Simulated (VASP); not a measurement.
# Si4W (P6/mmm) in VASP: a series of runs, part 2 of 2

VASP 6.6.1.

## Step 4: Electron localisation function, RPBE+D4+U

INCAR

```
ALGO     = Normal         # electronic algorithm
EDIFF    = 1E-7           # SCF threshold, eV
ENCUT    = 520            # plane-wave cutoff, eV
GGA      = RP             # functional
ISIF     = 2              # what is computed and relaxed
ISMEAR   = 0              # smearing method
IVDW     = 13             # dispersion correction
LASPH    = T              # aspherical terms in the spheres
LCHARG   = T              # write CHGCAR
LDAU     = T              # DFT+U
LDAUJ    = 0 0          
LDAUL    = -1 2           # shell
LDAUPRINT= 1            
LDAUTYPE = 2            
LDAUU    = 0 8            # U, eV
LELF     = T              # ELF
LMAXMIX  = 4              # l up to which the mixer works
LREAL    = F              # projectors in reciprocal space
LWAVE    = F              # write WAVECAR
NELM     = 100            # most SCF steps
PREC     = Accurate       # precision mode
SIGMA    = 0.1            # smearing width, eV
```

KPOINTS

```
k-points
0
Gamma
  7 7 6
```

POSCAR

```
Si4W
1.0
    4.4539752800      0.0000000000      0.0000000000
   -2.2269876400      3.8572557400      0.0000000000
    0.0000000000      0.0000000000      4.5313977100
Si W
4 1
Direct
    0.3333333300      0.6666666700      0.8179659200
    0.3333333300      0.6666666700      0.1820340800
    0.6666666700      0.3333333300      0.1820340800
    0.6666666700      0.3333333300      0.8179659200
    0.0000000000      0.0000000000      0.0000000000
```

Potentials or basis: VASP PAW PBE potentials, release 64 (Si, W_sv).

The run is started by

```
cat potpaw_PBE.64/Si/POTCAR potpaw_PBE.64/W_sv/POTCAR > POTCAR
mpirun -np 1 vasp_std > vasp.out
```

OUTCAR:

```text
EDIFF = 1E-7
   ENCUT = 520
   GGA = RP
   ISIF = 2
   ISMEAR = 0
   IVDW = 13
   LASPH = T
   LREAL = F
   NELM = 100
   PREC = Accurate

 ion  position               nearest neighbor table
   1  0.333  0.667  0.818-   2 1.65   4 2.57   4 2.57   4 2.57   5 2.70   5 2.70   5 2.70   2 2.88
                             3 3.06   3 3.06   3 3.06
   2  0.333  0.667  0.182-   1 1.65   3 2.57   3 2.57   3 2.57   5 2.70   5 2.70   5 2.70   1 2.88
                             4 3.06   4 3.06   4 3.06
   3  0.667  0.333  0.182-   4 1.65   2 2.57   2 2.57   2 2.57   5 2.70   5 2.70   5 2.70   4 2.88
                             1 3.06   1 3.06   1 3.06
   4  0.667  0.333  0.818-   3 1.65   1 2.57   1 2.57   1 2.57   5 2.70   5 2.70   5 2.70   3 2.88
                             2 3.06   2 3.06   2 3.06
   5  0.000  0.000  0.000-   1 2.70   2 2.70   3 2.70   4 2.70   1 2.70   2 2.70   3 2.70   4 2.70
                             3 2.70   4 2.70   1 2.70   2 2.70

  LATTYP: Found a hexagonal cell.
 ALAT       =     4.4539752800
 C/A-ratio  =     1.0173827705

  Lattice vectors:

 A1 = (   4.4539752800,   0.0000000000,   0.0000000000)
 A2 = (  -2.2269876400,   3.8572557400,   0.0000000000)
 A3 = (   0.0000000000,   0.0000000000,   4.5313977100)

Analysis of symmetry for initial positions (statically):
=====================================================================
 Subroutine PRICEL returns:
 Original cell was already a primitive cell.

 Routine SETGRP: Setting up the symmetry group for a
 hexagonal supercell.

 Subroutine GETGRP returns: Found 24 space group operations
 (whereof 24 operations were pure point group operations)
 out of a pool of 24 trial point group operations.

The static configuration has the point symmetry D_6h.

Analysis of symmetry for dynamics (positions and initial velocities):
=====================================================================
 Subroutine PRICEL returns:
 Original cell was already a primitive cell.

 Routine SETGRP: Setting up the symmetry group for a
 hexagonal supercell.

 Subroutine GETGRP returns: Found 24 space group operations
 (whereof 24 operations were pure point group operations)
 out of a pool of 24 trial point group operations.

The dynamic configuration has the point symmetry D_6h.

 Subroutine INISYM returns: Found 24 space group operations
 (whereof 24 operations are pure point group operations),
 and found     1 'primitive' translations

----------------------------------------------------------------------------------------

                                     Primitive cell

  volume of cell :      77.8500

  direct lattice vectors                    reciprocal lattice vectors
     4.453975280  0.000000000  0.000000000     0.224518534  0.129625836  0.000000000
    -2.226987640  3.857255740  0.000000000     0.000000000  0.259251672  0.000000000
     0.000000000  0.000000000  4.531397710     0.000000000  0.000000000  0.220682461

  length of vectors
     4.453975280  4.453975280  4.531397710     0.259251672  0.259251672  0.220682461

  position of ions in fractional coordinates (direct lattice)
     0.333333330  0.666666670  0.817965920
[... 121 lines left out ...]
  energy-cutoff  :      520.00
  volume of cell :       77.85
 maximum number of plane-waves:      2114
 NGX is ok and might be reduce to    36
   NGX = 17   NGY = 17   NGZ = 17

 number of electron      30.0000000 magnetization

 Free energy of the ion-electron system (eV)
  ---------------------------------------------------
  ext. energy  EPLUGINS =         0.00000000
  ---------------------------------------------------
  free energy    TOTEN  =       -16.77168081 eV

  energy without entropy =      -16.76278267  energy(sigma->0) =      -16.76723174

atom =   5  type =  2  l = 2

 onsite density matrix

spin component  1

  0.3291 -0.0000  0.0000 -0.0000  0.0000
 -0.0000  0.3522 -0.0000 -0.0000  0.0000
  0.0000 -0.0000  0.2270  0.0000 -0.0000
 -0.0000 -0.0000  0.0000  0.3522  0.0000
  0.0000  0.0000 -0.0000  0.0000  0.3291

spin component  2

  0.3291 -0.0000  0.0000 -0.0000  0.0000
 -0.0000  0.3522 -0.0000 -0.0000  0.0000
  0.0000 -0.0000  0.2270  0.0000 -0.0000
 -0.0000 -0.0000  0.0000  0.3522  0.0000
  0.0000  0.0000 -0.0000  0.0000  0.3291

 occupancies and eigenvectors

  o =  0.2270  v =  0.0000 -0.0000  1.0000  0.0000  0.0000  0.0000  0.0000  0.0000  0.0000  0.0000      0.0000  0.0000  0.0000  0.0000  0.0000  0.0000  0.0000  0.0000  0.0000  0.0000
  o =  0.2270  v =  0.0000  0.0000  0.0000  0.0000  0.0000  0.0000 -0.0000  1.0000  0.0000  0.0000      0.0000  0.0000  0.0000  0.0000  0.0000  0.0000  0.0000  0.0000  0.0000  0.0000
  o =  0.3291  v =  1.0000  0.0000  0.0000  0.0000  0.0000  0.0000  0.0000  0.0000  0.0000  0.0000      0.0000  0.0000  0.0000  0.0000  0.0000  0.0000  0.0000  0.0000  0.0000  0.0000
  o =  0.3291  v =  0.0000  0.0000  0.0000  0.0000  0.0000  1.0000  0.0000  0.0000  0.0000  0.0000      0.0000  0.0000  0.0000  0.0000  0.0000  0.0000  0.0000  0.0000  0.0000  0.0000
  o =  0.3291  v =  0.0000  0.0000  0.0000  0.0000  0.0000  0.0000 -0.0000 -0.0000 -0.0000  1.0000      0.0000  0.0000  0.0000  0.0000  0.0000  0.0000  0.0000  0.0000  0.0000  0.0000
  o =  0.3291  v =  0.0000 -0.0000 -0.0000 -0.0000  1.0000  0.0000  0.0000  0.0000  0.0000  0.0000      0.0000  0.0000  0.0000  0.0000  0.0000  0.0000  0.0000  0.0000  0.0000  0.0000
  o =  0.3522  v =  0.0000  0.0000  0.0000  0.0000  0.0000  0.0000  1.0000  0.0000  0.0000  0.0000      0.0000  0.0000  0.0000  0.0000  0.0000  0.0000  0.0000  0.0000  0.0000  0.0000
  o =  0.3522  v =  0.0000  1.0000  0.0000  0.0000  0.0000  0.0000  0.0000  0.0000  0.0000  0.0000      0.0000  0.0000  0.0000  0.0000  0.0000  0.0000  0.0000  0.0000  0.0000  0.0000
  o =  0.3522  v =  0.0000 -0.0000 -0.0000  1.0000  0.0000  0.0000  0.0000  0.0000  0.0000  0.0000      0.0000  0.0000  0.0000  0.0000  0.0000  0.0000  0.0000  0.0000  0.0000  0.0000
  o =  0.3522  v =  0.0000  0.0000  0.0000  0.0000  0.0000  0.0000 -0.0000 -0.0000  1.0000  0.0000      0.0000  0.0000  0.0000  0.0000  0.0000  0.0000  0.0000  0.0000  0.0000  0.0000

 number of electron      30.0000000 magnetization

 Free energy of the ion-electron system (eV)
  ---------------------------------------------------
  ext. energy  EPLUGINS =         0.00000000
  ---------------------------------------------------
  free energy    TOTEN  =        -9.96806168 eV

  energy without entropy =       -9.95812370  energy(sigma->0) =       -9.96309269

 E-fermi :   9.3243     XC(G=0): -11.0877

 val. band max:        9.3009002931   @ k =   0.4286   0.0000   0.3333
 cond. band min:       9.3845803979   @ k =   0.4286   0.1429   0.3333
 fundamental gap:      0.0836801047
 Fermi energy:         9.3243192676

 k-point     1 :       0.0000    0.0000    0.0000
  band No.  band energies     occupation
      1     -66.3626      2.00000
      2     -30.5129      2.00000
      3     -30.4918      2.00000
      4     -30.4918      2.00000
      5      -5.4924      2.00000
      6       1.5778      2.00000
[... 505 lines left out ...]
      6      -2.3583      2.00000
[... 11 lines left out ...]
     18      10.9259      0.00000
     19      11.7541      0.00000

 [... further k-points ...]

------------------------ aborting loop because EDIFF is reached ----------------------------------------

  DFT-D4 for vdW energy calculation

  Edisp (eV):   -4.43290

  FORCE on cell =-STRESS in cart. coord.  units (eV):
  Direction    XX          YY          ZZ          XY          YZ          ZX
  --------------------------------------------------------------------------------------
  -------------------------------------------------------------------------------------
  Total      -1.61013    -1.61013    78.35132     0.00000    -0.00000     0.00000
  in kB     -33.13699   -33.13699  1612.49539     0.00000    -0.00000     0.00000
  external pressure =      515.41 kB  Pullay stress =        0.00 kB

 VOLUME and BASIS-vectors are now :
 -----------------------------------------------------------------------------
  energy-cutoff  :      520.00
  volume of cell :       77.85
      direct lattice vectors                 reciprocal lattice vectors
     4.453975280  0.000000000  0.000000000     0.224518534  0.129625836  0.000000000
    -2.226987640  3.857255740  0.000000000     0.000000000  0.259251672  0.000000000
     0.000000000  0.000000000  4.531397710     0.000000000  0.000000000  0.220682461

 POSITION                                       TOTAL-FORCE (eV/Angst)
 -----------------------------------------------------------------------------------
     -0.00000      2.57150      3.70653         0.000000      0.000000    -27.242651
     -0.00000      2.57150      0.82487        -0.000000      0.000000     27.242651
      2.22699      1.28575      0.82487         0.000000     -0.000000     27.242651
      2.22699      1.28575      3.70653        -0.000000     -0.000000    -27.242651
      0.00000      0.00000      0.00000        -0.000000      0.000000      0.000000
 -----------------------------------------------------------------------------------
    total drift:                               -0.000000      0.000000      0.000000

  FREE ENERGIE OF THE ION-ELECTRON SYSTEM (eV)
  ---------------------------------------------------
  free  energy   TOTEN  =       -14.4009653141 eV

  energy  without entropy=      -14.3910273282  energy(sigma->0) =      -14.39599632
```

Wall time 58 s (1 thread of Intel Xeon Platinum 8375C at 2.90GHz (Ice Lake), shared host); peak memory 0.22 GiB.

Results:

```
Free energy                : -14.4010 eV
Pressure                   : 51.5 GPa
Largest force              : 27.243 eV/Å
Band gap on the k mesh     : none (metal or under the smearing width)
Dispersion energy per atom : -0.887 eV
```

Forces in eV/Å, atoms in the order of the input:
```
Si    0.000   0.000 -27.243
Si    0.000   0.000  27.243
Si    0.000   0.000  27.243
Si    0.000   0.000 -27.243
W     0.000   0.000   0.000
```

Eigenvalues of the final occupation matrices:
| site | spin | trace | eigenvalues |
| --- | --- | --- | --- |
| site 5 d | 1 | 1.59 | 0.23 0.33 0.33 0.35 0.35 |
| site 5 d | 2 | 1.59 | 0.23 0.33 0.33 0.35 0.35 |

Caveat: the pressure on the cell as given is tens of GPa; the PAW data sets were made with another functional, which shifts forces and pressure a little; U without spin polarisation on a metal has little footing; pairwise dispersion overbinds metals, which lowers pressure and volume; the U is typed as a test and isn't derived for this compound. Spin-orbit coupling is left out, which matters for the levels of W.

## Step 5: The reference run

An earlier run on the cell as given: functional PBE; potentials or basis VASP PAW PBE potentials, release 64 (Si, W_sv); cutoff 520 eV; k mesh 7 × 7 × 6; occupations fermi-dirac, width 0.05 eV; no spin polarisation.

- Pressure: 54.6 GPa
- Largest force: 26.676 eV/Å
- Band gap on the k mesh: none (metal or under the smearing width)

## Step 6: Overview

| task | level | spin | U | cell | k mesh | smearing | gap on the mesh (eV) | pressure (GPa) | largest force (eV/Å) |
| --- | --- | --- | --- | --- | --- | --- | --- | --- | --- |
| single point | PBE+TS | SOC, no magnetisation | - | as given | 5 × 5 × 5 | gaussian 0.05 eV | - | 47.7 | 26.46 |
| single point | RPBE | collinear, random start | - | atoms moved at random, drawn with an rms of 0.15 Å | 7 × 7 × 6 | fermi-dirac 0.1 eV | none | 51.6 | 25.38 |
| electron localisation function | RPBE+D4+U | off | W d U = 8 eV | as given | 7 × 7 × 6 | gaussian 0.1 eV | none | 51.5 | 27.24 |
| single point | PBE | off | - | as given | 7 × 7 × 6 | fermi-dirac 0.05 eV | none | 54.6 | 26.68 |

Alike in all rows: potentials or basis VASP PAW PBE potentials, release 64 (Si, W_sv); cutoff (eV) 520.

The pressure there spans 47.7 GPa (PBE+TS) to 54.6 GPa (PBE); a positive pressure means that this level wants a larger cell, a negative one a smaller.

Caveats: the pressure on the cell as given is tens of GPa (some runs); forces of over 1 eV/Å show positions far from the minimum, so gaps and moduli don't describe the material at rest (some runs); the PAW data sets were made with another functional, which shifts forces and pressure a little (some runs); U without spin polarisation on a metal has little footing (some runs); pairwise dispersion overbinds metals, which lowers pressure and volume (some runs); the U is typed as a test and isn't derived for this compound (some runs).

Total energies depend on the potentials used, so only differences within one code and one set of settings carry meaning.
